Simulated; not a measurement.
# GdS (rocksalt structure, lowered slightly to R-3m when read at 0.01 Å)

Computed with an electronic-structure code (plane waves, PAW, 420 eV cutoff): PBE, scalar-relativistic, collinear spin, 10×10×5 k-mesh, Gaussian smearing of 0.05 eV. The datasets are the program's generated set soft_2.

```yaml
crystal:
  lattice:
    - [0.00000, 2.80036, 2.80036]
    - [2.80036, 0.00000, 2.80036]
    - [5.61645, 5.61645, -0.01573]
  atoms:
    - { symbol: Gd, position: [0.50000, 0.50000, 0.25000] }
    - { symbol: S, position: [0.00000, 0.00000, 0.00000] }
    - { symbol: Gd, position: [0.50000, 0.50000, 0.75000] }
    - { symbol: S, position: [0.00000, 0.00000, 0.50000] }
```

The cell was built from a prototype; rock salt is the usual structure of such lanthanide and actinide compounds.

Magnetic state: antiferromagnetic, site spin moments Gd 6.84, -6.84 μB.

The run above is the reference. The same cell was run again with other input settings; several of them aren't fit for production, so the rows show the settings' effect and aren't properties of the material.

| keys changed | outcome | ΔE (meV/atom) | P (GPa) | gap on the mesh (eV) | cell moment (μB) | largest force component (eV/Å) | SCF iterations | rough core-seconds | new warnings |
| --- | --- | --- | --- | --- | --- | --- | --- | --- | --- |
| none (reference) | converged | 0.0 | 0.0 | metal | 0.00 | 0.000 | – | – | – |
| scf.occupations.method: "gaussian" → "methfessel_paxton"; scf.occupations.width: 0.05 → 0.001; hamiltonian.dispersion: "d4"; scf.initial_density.chi_scale: 0.1 | converged | – | -2.9 | metal | 0.00 | 0.000 | 17 | 50 | anti translation declined |
| hamiltonian.xc: "pbe" → "rpbe" | converged | – | 2.4 | metal | 0.00 | 0.000 | 12 | 40 | anti translation declined |
| accuracy: "high" | converged | 0.0 | 0.0 | metal | 0.00 | 0.000 | 15 | 40 | anti translation declined |
| scf.eigensolver.kind: "davidson"; basis.precision: "f64" | converged | 0.0 | 0.0 | metal | 0.00 | 0.000 | 12 | 40 | anti translation declined |

These changes also left energy (to 0.1 meV/atom), pressure, gap, moment and forces as in the reference: scf.convergence.dr2_threshold: 1e-11.

ΔE is the energy with the smearing extrapolated to zero. It is left out where the change alters the Hamiltonian or the spin treatment. The varied runs start from atomic densities (corrected by the program's trained start where that serves), with the default search for lower states unless a row changes it, while the reference went on from a saved state, so a magnet may end in another state whatever the setting.

(1) What happens with these changes: hamiltonian.hubbard: {"sites": [{"species": "Gd", "l": "f", "u_eff": 1.0}], "double_counting": "fll"}; scf.initial_density.chi_scale: 0.0; basis.xc_grid: 3?

(2) What happens with these changes: hamiltonian.xc: "pbe" → "pbesol"; scf.convergence.dr2_threshold: 1e-11?

Answers:

(1) outcome converged, P (GPa) -0.2, gap on the mesh (eV) metal, cell moment (μB) 0.00, largest force component (eV/Å) 0.000, SCF iterations 10, rough core-seconds 40, new warnings anti translation declined; filled band counts differ across k points.

(2) outcome converged, P (GPa) -4.0, gap on the mesh (eV) metal, cell moment (μB) 0.00, largest force component (eV/Å) 0.000, SCF iterations 16, rough core-seconds 40, new warnings anti translation declined.

The pair part of a dispersion correction pulls inward (a three-body part mostly pushes out), and in metals and ionic crystals with large ions it often overbinds.

1 further run (cut off, refused for memory, with changed atoms or starts, or in doubt) is left out.

Of the reference: Without a U the 4f levels of Gd lie too near the Fermi level, so their share of the states there, and what hangs on it, is overstated. Spin–orbit coupling, which matters for such heavy elements, is left out. The run wasn't fully tested for a lower electronic state. Site moments are of spin, integrated over atomic spheres.

Hardware for the timed runs behind this: 2 threads of Intel Xeon Platinum 8259CL (Skylake/Cascade Lake). The hosts were shared, and the program was a development build.
